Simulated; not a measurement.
Si3IrRu, before and after

The guess for Si3IrRu was proposed by analogy with related compounds (I4mm, No. 107). Its size is a guess.

start.cif

```cif
data_structure
_symmetry_space_group_name_H-M 'I4mm'
_symmetry_Int_Tables_number 107
_cell_length_a 3.1000
_cell_length_b 3.1000
_cell_length_c 14.4600
_cell_angle_alpha 90.000
_cell_angle_beta 90.000
_cell_angle_gamma 90.000
_cell_volume 138.96
loop_
_atom_site_label
_atom_site_type_symbol
_atom_site_symmetry_multiplicity
_atom_site_Wyckoff_symbol
_atom_site_fract_x
_atom_site_fract_y
_atom_site_fract_z
_atom_site_occupancy
Si1 Si 2 a 0.50000 0.50000 0.30000 1
Si2 Si 2 a 0.00000 0.00000 0.00000 1
Si3 Si 2 a 0.00000 0.00000 0.20000 1
Ru1 Ru 2 a 0.50000 0.50000 0.10000 1
Ir1 Ir 2 a 0.00000 0.00000 0.40000 1
```

Method: DFT PBE, scalar-relativistic, plane waves, PAW. Cutoff 420 eV, Gaussian smearing, Γ-centred meshes. Cell and atoms relax first on a coarse mesh, the cell is then made exact in the group found at 0.06 to 0.08 Å, and last on a converged mesh; the steps can't lower the symmetry of their start. A test start found moments, so the last steps have collinear spin.

end.cif

```cif
data_structure
_symmetry_space_group_name_H-M 'I4mm'
_symmetry_Int_Tables_number 107
_cell_length_a 3.2142
_cell_length_b 3.2142
_cell_length_c 13.1164
_cell_angle_alpha 90.000
_cell_angle_beta 90.000
_cell_angle_gamma 90.000
_cell_volume 135.51
loop_
_atom_site_label
_atom_site_type_symbol
_atom_site_symmetry_multiplicity
_atom_site_Wyckoff_symbol
_atom_site_fract_x
_atom_site_fract_y
_atom_site_fract_z
_atom_site_occupancy
Si1 Si 2 a 0.50000 0.50000 0.30404 1
Si2 Si 2 a 0.00000 0.00000 0.00097 1
Si3 Si 2 a 0.00000 0.00000 0.19586 1
Ru1 Ru 2 a 0.50000 0.50000 0.11445 1
Ir1 Ir 2 a 0.00000 0.00000 0.38468 1
```

The symmetry stays I4mm (No. 107). The volume per atom shrinks by 2.5 %, from 13.9 to 13.6 Å³. The shortest distance goes from 2.63 Å (Si–Ir, Si–Ru and Si–Si) to 2.48 Å (Si–Ir). The ratio c/a of the conventional cell changes by a factor of 0.87.

| Quantity | Value |
| --- | --- |
| Volume per atom | 13.55 Å³ |
| Density | 9.25 g/cm³ |
| Formation energy | −0.29 eV/atom |
| Gap on the 14×14×14 mesh of the 5-atom cell | 0 eV (a metal) |
| Net moment per atom | 0.05 μB |
| Moment by site | Ru 0.2 μB |

Formation energies are uncorrected and refer to the elements' standard structures at the same level.

The last run used collinear spin and Gaussian smearing of 0.10 eV. These runs have no spin–orbit coupling, which can matter for Ir. The magnetic state reached may not be the lowest. A structure relaxed within its symmetry needn't be a true minimum. Another cell of the same search, in P3m1, lies 167 meV/atom lower, so this cell isn't the stable form at this level. Site moments count only spheres around the atoms; the net moment includes the space between them.

Wall time of the runs with 5 atoms in the input, where recorded: PBE single point, 30 s; PBE cell relaxation (3 runs), 40 s to 14 min each. They ran on one thread of AMD EPYC 7R43 (Zen 3). Launch command: `dft run input.yaml --threads 1 --pin off --max-ram 2560MiB --backend cpu --events-out ev --progress --plain --runs-dir out`. Each time covers all that its run computed. The hosts were shared with other jobs. The program was a development build.
